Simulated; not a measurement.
All numbers below come from DFT PBE, scalar-relativistic, plane waves, PAW. Settings: cutoff 420 eV, Γ-centred meshes spaced at most about 0.3 Å⁻¹, and about 0.25 Å⁻¹ or finer for metals (2π included), Gaussian smearing. No spin polarisation in the final relaxations.

All energies are static (0 K, no zero-point motion).

Compare these two cells of Ga3BSb4, each relaxed at this level.

1.

```xyz
8
Lattice="5.9793 0.0000 0.0000 0.0000 5.9793 0.0000 0.0000 0.0000 5.9793" Properties=species:S:1:pos:R:3 pbc="T T T"
Ga    0.0000    2.9896    2.9896
Ga    2.9896    0.0000    2.9896
Ga    2.9896    2.9896    0.0000
B     0.0000    0.0000    0.0000
Sb    4.6069    4.6069    1.3724
Sb    4.6069    1.3724    4.6069
Sb    1.3724    4.6069    4.6069
Sb    1.3724    1.3724    1.3724
```

2.

```xyz
8
Lattice="4.2017 0.0000 0.0000 0.0000 4.2017 0.0000 0.0000 0.0000 12.1257" Properties=species:S:1:pos:R:3 pbc="T T T"
Ga    0.0000    0.0000    9.2773
Ga    2.1009    2.1009    6.0629
Ga    0.0000    0.0000    2.8484
B     2.1009    2.1009    0.0000
Sb    2.1009    0.0000    7.6734
Sb    0.0000    2.1009    4.4523
Sb    2.1009    0.0000    1.2311
Sb    0.0000    2.1009   10.8947
```

Problem. Which is lower in energy, and by how much?

Solution. Cell 1 is lower, by 16 meV/atom. Cell 1 has Ga and B ordered on zinc blende sites, space group P-43m (No. 215), 26.7 Å³/atom and no gap on its mesh; cell 2 has Ga and B ordered on zinc blende sites, space group P-4m2 (No. 115), 26.8 Å³/atom and no gap. Even the lower one lies +0.06 eV/atom against the reference forms of the elements (uncorrected), so neither is stable at this level. In cell 1, Ga is surrounded by 4 Sb at 2.67 Å; around B lie 4 Sb at 2.38 Å; around Sb lie 1 B at 2.38 Å and 3 Ga at 2.67 Å. In cell 2, Ga on a site of symmetry 2mm is surrounded by 4 Sb at 2.64–2.65 Å; around B lie 4 Sb at 2.43 Å; Sb on its first site is surrounded by 4 Ga at 2.64–2.65 Å; 2 more sites not described. Both come from invented guesses.

Spin–orbit coupling, which can matter for Sb, is left out. The zero gap of P-43m, P-4m2 may come from the functional, which often closes small gaps, or the cell may be a true semimetal. Cells relaxed within their symmetry can be saddle points.

Of two of the runs behind this (PBE cell relaxation; inputs of 8 atoms), the shorter took 47 s of wall time and the longer 3.7 min, on one thread of Intel Xeon 6975P-C (Granite Rapids). Launch command: `dft run input.yaml --threads 1 --pin off --max-ram 2560MiB --backend cpu --events-out ev --progress --plain --runs-dir out`. The hosts were shared with other jobs. The program was a development build.
